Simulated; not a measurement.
A relaxed cell of In2PtSe5 is given with its symmetry left out. The cell was found from a proposed guess, not taken from experiment.

Method: DFT PBE, scalar-relativistic, plane waves, PAW. Cutoff 420 eV, Γ-centred mesh, Gaussian smearing, no spin polarisation.

```
In Pt Se
1.0
     3.90317    0.00000    0.00000
    -1.95159    3.38024    0.00000
     0.00000    0.00000   16.59388
In Pt Se
2 1 5
Cartesian
  0.0000 2.2535 10.1988
  1.9516 1.1267 6.3951
  0.0000 0.0000 0.0000
  1.9516 1.1267 1.2235
  0.0000 2.2535 15.3704
  1.9516 1.1267 11.5999
  0.0000 2.2535 4.9940
  0.0000 0.0000 8.2969
```

Formation energies are uncorrected and refer to the elements' standard structures at the same level.

(1) What space group does it have?

(2) What is its formation energy per atom?

(3) Is it a metal?

Results:

(1) P-3m1 (No. 164). Conventional cell: a = 3.903 Å, c = 16.594 Å. In is surrounded by 3 Se at 2.65 Å and 3 Se at 2.95 Å; Pt is surrounded by 6 Se at 2.56 Å; around Se on a site of symmetry 3m lie 3 Pt at 2.56 Å; Se on a second site of symmetry 3m has 3 In at 2.65 Å; 1 more site not described.

(2) −0.43 eV/atom. It lies below the elements, which doesn't yet make it stable against other compounds or structures.

(3) It can't be told: by band count a gap of 0.02 eV opens on the 12×12×2 mesh, less than the smearing, so the run treats the cell as a metal.

The last run used a 12×12×2 mesh (in the run's order of axes) for its 8-atom cell and Gaussian smearing of 0.10 eV. No dispersion correction is applied, so the spacing and binding between layers, chains or molecules are poorly described. Spin–orbit coupling, which can matter for Pt, is left out. The reference form of Se is held partly by dispersion forces, which this level lacks. A later test with randomly moved atoms ended 7 meV/atom lower on a coarse mesh, in P1 at a loose tolerance, which is no clear verdict on its stability.

Wall times with 8 atoms in the input, where recorded: PBE single point (2 runs), 22 s each; PBE cell relaxation (3 runs), 9.6 s to 4 min each. They ran on one thread of Intel Xeon 6975P-C (Granite Rapids). Launch command: `dft run input.yaml --threads 1 --pin off --max-ram 2560MiB --backend cpu --events-out ev --progress --plain --runs-dir out`. This isn't a like-for-like benchmark. The hosts were shared, and the program was a development build.
